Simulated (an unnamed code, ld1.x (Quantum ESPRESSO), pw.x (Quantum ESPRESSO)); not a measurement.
## From atom to crystal: PAW potential for vanadium (V)

```
Element                 : vanadium
Generator               : ld1.x (Quantum ESPRESSO) 7.5
Type                    : PAW
Functional              : PBE
Relativity              : scalar-relativistic
Frozen core             : [Ne]
Valence charge          : 13
Reference configuration : 3s2 3p6 3d3 4s2 4p0
Partial waves           : 3s (bound): rcut 1.25, rcutus 1.35 bohr; 4s (bound): rcut 1.25, rcutus 1.35 bohr; 3p (bound): rcut 1.40, rcutus 1.55 bohr; 4p (bound, empty): rcut 1.40, rcutus 1.55 bohr; 3d (bound): rcut 1.75, rcutus 3.06 bohr; 3d channel at 0.15 Ry: rcut 1.75, rcutus 3.06 bohr
Local potential         : all-electron potential smoothed inside 1.90 bohr (lloc = -1)
Core correction         : a·sin(br)/r model core inside 1.00 bohr
Augmentation charge     : BESSEL, radius 1.05 bohr
```

Atomic tests: cutoffs needed: 35 Ry and 60 Ry (the cutoffs (Ry, on a coarse ladder) from which the occupation-weighted sum of valence levels, in a spherical-Bessel basis at the reference potential, stays within 10 and 1 mRy of its value at 400 Ry); ghost test: no extra level below or beside the all-electron valence levels (s, p, d, f tested) (spherical-Bessel basis up to 400 Ry, 20 bohr box); configuration tests: test run stopped at test 5 of 7 (negative rho), 3 before it not solved.

Crystal test: diamond V in pw.x 7.5, no spin, 9³ k-points, Fermi–Dirac smearing 0.01 Ry, cutoffs 75/600 Ry. The lattice is a test structure that the element need not adopt, and mesh and smearing are coarse.

pw.x input:

```
&control
  calculation='scf', prefix='x', pseudo_dir='./', outdir='./tmp', tstress=.true., disk_io='none'
/
&system
  ibrav=0, nat=2, ntyp=1, ecutwfc=75, ecutrho=600, nbnd=22,
  occupations='smearing', smearing='fd', degauss=0.01
/
&electrons
  conv_thr=1e-09, mixing_beta=0.4, electron_maxstep=70
/
ATOMIC_SPECIES
V 1.0 V.UPF
CELL_PARAMETERS angstrom
  0.00000000 2.66366503 2.66366503
  2.66366503 0.00000000 2.66366503
  2.66366503 2.66366503 0.00000000
ATOMIC_POSITIONS crystal
V 0.0000 0.0000 0.0000
V 0.2500 0.2500 0.2500
K_POINTS automatic
9 9 9 0 0 0
```

```bash
pw.x < V.scf.in > V.scf.out
```

Task: How does the run end?

Result: Failed: no self-consistency to 1e-9 Ry within 70 iterations. The largest radius (3.06 bohr) exceeds half the bond length (2.18 bohr), so the spheres overlap, which is one possible source of error among others. Atomic configuration tests: test run stopped at test 5 of 7 (negative rho), 3 before it not solved. The log shows:

```
     total energy              =    -427.46747780 Ry
     estimated scf accuracy    <       1.75703820 Ry
     iteration #  2     ecut=    75.00 Ry     beta= 0.40
     negative rho (up, down):  2.255E-02 0.000E+00
     total energy              =    -427.59294754 Ry
     estimated scf accuracy    <       0.85523288 Ry
     iteration #  3     ecut=    75.00 Ry     beta= 0.40
     total energy              =    -427.85424530 Ry
     estimated scf accuracy    <       4.98299323 Ry
     iteration #  4     ecut=    75.00 Ry     beta= 0.40
     negative rho (up, down):  6.649E-02 0.000E+00
     total energy              =    -422.17902733 Ry
     estimated scf accuracy    <     544.38098968 Ry
     [... 62 iterations left out ...]
     iteration # 67     ecut=    75.00 Ry     beta= 0.40
     c_bands:  3 eigenvalues not converged
     c_bands:  5 eigenvalues not converged
     c_bands:  4 eigenvalues not converged
     c_bands:  4 eigenvalues not converged
     [... 3 repeated lines left out ...]
     negative rho (up, down):  2.872E+02 0.000E+00
     total energy              =   -2104.72874666 Ry
     estimated scf accuracy    <   62361.62352374 Ry
     iteration # 68     ecut=    75.00 Ry     beta= 0.40
     negative rho (up, down):  2.854E+02 0.000E+00
     total energy              =   -3943.13688307 Ry
     estimated scf accuracy    <  441570.83739320 Ry
     iteration # 69     ecut=    75.00 Ry     beta= 0.40
     negative rho (up, down):  4.859E+02 0.000E+00
     total energy              =    6281.12979516 Ry
     estimated scf accuracy    <  460979.18485387 Ry
     iteration # 70     ecut=    75.00 Ry     beta= 0.40
     [... 14 repeated lines left out ...]
     negative rho (up, down):  2.281E+02 0.000E+00
     total energy              =   -1014.16283931 Ry
     estimated scf accuracy    <  290882.13275601 Ry
     convergence NOT achieved after  70 iterations: stopping
     Message from routine punch:
     Nothing written, as per user request (disk_io='none')
```
